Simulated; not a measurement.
# B2W: settings compared

Input:

```yaml
crystal:
  lattice:
    - [0.0, 2.692105, 0.0]
    - [2.692105, 0.0, 0.0]
    - [1.346052, 1.346052, -3.302271]
  atoms:
    - { symbol: W, position: [0.0, 0.0, 0.0] }
    - { symbol: B, position: [0.333, 0.333, 0.334] }
    - { symbol: B, position: [0.667, 0.667, 0.666] }
  symmetry: { tolerance: 0.0003 }
kpoints:
  mp_grid: { grid: [7, 7, 7], shift: [0, 0, 0] }
magnetization:
  spin_polarized: false
scf:
  occupations: { method: cold, width: 0.0439 }
hamiltonian:
  pseudopotentials: { kind: paw }
  xc: pbe
basis:
  ecutwfc: 420
output:
  forces: true
  stress: true
  eigenvalues: true
relax:
  max_steps: 40
  cell: {}
```

The command:

```bash
dft run input.yaml --threads 1 --pin off --max-ram 2560MiB --backend cpu --events-out ev --progress --plain --runs-dir out
```

Origin of the cell: a known structure type with other elements, at an estimated volume, so it need not be a known compound.

Output of this run (shortened):

```
SCF iter   1: F=—  HF=-10693.611320 eV  Δρ=8.98e-3  dr2=2.47e-2
SCF iter   2: F=—  HF=-10693.606231 eV  S|Δr|=    0.00e0  Δρ=4.87e-3  dr2=6.95e-3
SCF iter   3: F=—  HF=-10693.604121 eV  S|Δr|=    0.00e0  Δρ=5.86e-4  dr2=8.21e-5
SCF iter   4: F=—  HF=-10693.604101 eV  S|Δr|=    0.00e0  Δρ=1.56e-4  dr2=3.01e-6
SCF iter   5: F=-10693.604100 eV  HF=-10693.604100 eV  S|Δr|=    0.00e0  Δρ=1.67e-5  dr2=4.13e-8
relax step   1: F+E_penalty+E_count = -10693.604100 eV  Δ(F+E_penalty+E_count) = +0.000e0 eV  max|allowed force component| = 1.239e0 eV/Å  Δτ_max = 0.0000 Å  P = +85.047 GPa  Ω = 23.933 Å³  ( […]
relax step   2: F+E_penalty+E_count = -10694.692022 eV  Δ(F+E_penalty+E_count) = -1.088e0 eV  max|allowed force component| = 4.775e-1 eV/Å  Δτ_max = 0.0137 Å  P = +20.855 GPa  Ω = 27.421 Å³ […]
relax step   3: F+E_penalty+E_count = -10694.837932 eV  Δ(F+E_penalty+E_count) = -1.459e-1 eV  max|allowed force component| = 5.693e-1 eV/Å  Δτ_max = 0.0190 Å  P = +3.483 GPa  Ω = 28.803 Å³ […]
relax step   4: F+E_penalty+E_count = -10694.899224 eV  Δ(F+E_penalty+E_count) = -6.129e-2 eV  max|allowed force component| = 6.106e-1 eV/Å  Δτ_max = 0.0406 Å  P = -3.841 GPa  Ω = 29.371 Å³ […]
relax step   5: F+E_penalty+E_count = -10694.979770 eV  Δ(F+E_penalty+E_count) = -8.055e-2 eV  max|allowed force component| = 7.119e-1 eV/Å  Δτ_max = 0.0442 Å  P = -2.860 GPa  Ω = 29.053 Å³ […]
[… 2 lines left out …]
relax step   8: F+E_penalty+E_count = -10695.101608 eV  Δ(F+E_penalty+E_count) = -2.504e-3 eV  max|allowed force component| = 3.108e-2 eV/Å  Δτ_max = 0.0140 Å  P = -0.233 GPa  Ω = 28.482 Å³ […]
relax step   9: F+E_penalty+E_count = -10695.102036 eV  Δ(F+E_penalty+E_count) = -4.273e-4 eV  max|allowed force component| = 2.553e-3 eV/Å  Δτ_max = 0.0033 Å  P = +0.001 GPa  Ω = 28.473 Å³ […]
relax step  10: F+E_penalty+E_count = -10695.116257 eV  Δ(F+E_penalty+E_count) = -1.422e-2 eV  max|allowed force component| = 9.378e-3 eV/Å  Δτ_max = 0.0000 Å  P = +0.378 GPa  Ω = 28.473 Å³  stress off target by 7.71e-1 GPa […]
relax step  11: F+E_penalty+E_count = -10695.116307 eV  Δ(F+E_penalty+E_count) = -5.014e-5 eV  max|allowed force component| = 8.862e-5 eV/Å  Δτ_max = 0.0011 Å  P = +0.009 GPa  Ω = 28.504 Å³ […]
relax step  12: F+E_penalty+E_count = -10695.116348 eV  Δ(F+E_penalty+E_count) = -4.070e-5 eV  max|allowed force component| = 2.573e-5 eV/Å  Δτ_max = 0.0000 Å  P = +0.009 GPa  Ω = 28.504 Å³  stress off target by 2.80e-2 GPa […]
SCF 12 converged in 4 iterations: F = -10695.116348 eV  dr2 = 9.17e-13
basis re-selected at this cell: Δ(F+E_penalty+E_count) = -4.070e-5 eV, ΔP = +0.000 GPa vs the last step (what re-selecting the basis moved, of the pressure what is left beyond the Pulay corre […]
SCF converged after 4 iterations
Stability not checked: this state was not tested for a lower state beside it, because cold or Methfessel-Paxton smearing, or corrected tetrahedra, fill the levels in a way that the test cannot read (fill_not_monotonic; […]
Free energy (F): -10695.116348 eV
Harris-Foulkes:  -10695.116348 eV  (|F-HF|=5.46e-12)
Internal energy: -10695.116722 eV  (E = F + TS)
E sigma→0 (E₀):  -10695.116473 eV
Entropy (-TS):   0.000374 eV (0.125 meV/atom)
Fermi energy:    17.564038 eV
--- Per-component energies (eV) ---
  E_band       = -78.916075
  E_kinetic    = 545.624970
  E_local      = -796.023970  (includes V_loc(G=0)·N_el)
  E_nonlocal   = 24.142339
  E_hartree    = 296.563598
  E_xc         = -331.308195
  E_vxc        = -315.338701  (∫ρ·V_xc dr)
  E_paw        = -8719.633882  (= ΣΔE_a)
  E_vpaw       = -130.447847  (= ΣTr[D̂ρ^β])
  E_aug_tail   = -0.000061  (compensation charges beyond the density's cutoff)
  E_ewald      = -1714.481522
  E_smearing   = 0.000374  (= −TS)
  Σ components = -10695.116348   (vs F -10695.116348, Δ=0.00e0)
--- Forces (eV/Å), atoms counted from 1 ---
  atom   1  W      0.000000    -0.000000     0.000000
  atom   2  B     -0.000000    -0.000000    -0.000026
  atom   3  B      0.000000     0.000000     0.000026
  max |Σ_I F_I| component: 1.39e-17 eV/Å
--- Stress (GPa, compression-positive) ---
       -0.000574       0.000000       0.000000
        0.000000      -0.000574       0.000000
        0.000000       0.000000       0.027978
  P = ⅓ Tr σ = 0.0089 GPa (0.089 kbar)
--- Relaxed structure (10 steps of the walk, 9 accepted, 2 SCFs on fresh bases) ---
  F+E_penalty+E_count = -10695.116348 eV   max|allowed force component| = 2.573e-5 eV/Å   (the final SCF, on the basis selected at the relaxed cell)
  cell:  # Å, volume = 28.5043 Å³
    - [-7.898e-15, 2.755140, -2.085e-7]
    - [2.755140, -7.898e-15, -2.085e-7]
    - [1.377570, 1.377570, -3.755119]
  atoms:
    - { symbol: W, position: [0.0, 0.0, 0.0] }
    - { symbol: B, position: [0.301147, 0.301147, 0.397706] }
    - { symbol: B, position: [0.698853, 0.698853, 0.602294] }
```

The same input was run again with these changes:

1. `hamiltonian.pseudopotentials` { kind: paw } → { kind: paw, source: jth }
2. `basis.ecutrho_ratio` default → 12
3. `basis.xc_grid` default → 3; `hamiltonian.hubbard` default → { sites: [{ species: W, l: d, u_eff: 4.0 }], double_counting: amf }
4. `scf.convergence.dr2_threshold` default → 1.0e-08; `hamiltonian.xc` pbe → lda

| run | end | SCF iterations | volume (Å³/atom) | max force component (eV/Å) | moment (μB) | ΔE(σ→0) (meV/atom) |
| --- | --- | --- | --- | --- | --- | --- |
| base | converged | 60 | 9.50 | 0.000 | – | 0 |
| 1 | converged | 72 | 9.52 | 0.000 | – | – |
| 2 | converged | 60 | 9.50 | 0.000 | – | 0.00 |
| 3 | converged | 69 | 9.54 | 0.001 | – | – |
| 4 | converged | 66 | 9.12 | 0.000 | – | – |

Energies are compared only where functional, datasets, charge and starting cell are the same.

Caveats of the base run: no dispersion correction, so spacings can come out too large where layers or molecules are weakly bound; no moments, though an odd count or open d shells may carry them; no spin-orbit coupling, though heavy elements are present; the k mesh is coarse if the cell is a metal; the relaxation held the start's symmetry, so the end may be a saddle point.

Run 1: the cutoff lies below the datasets' advice.

Time of the base run: 15 s on 1 thread of Arm Neoverse V1 (shared host), peak memory 0.29 GiB, from the program's own first density.
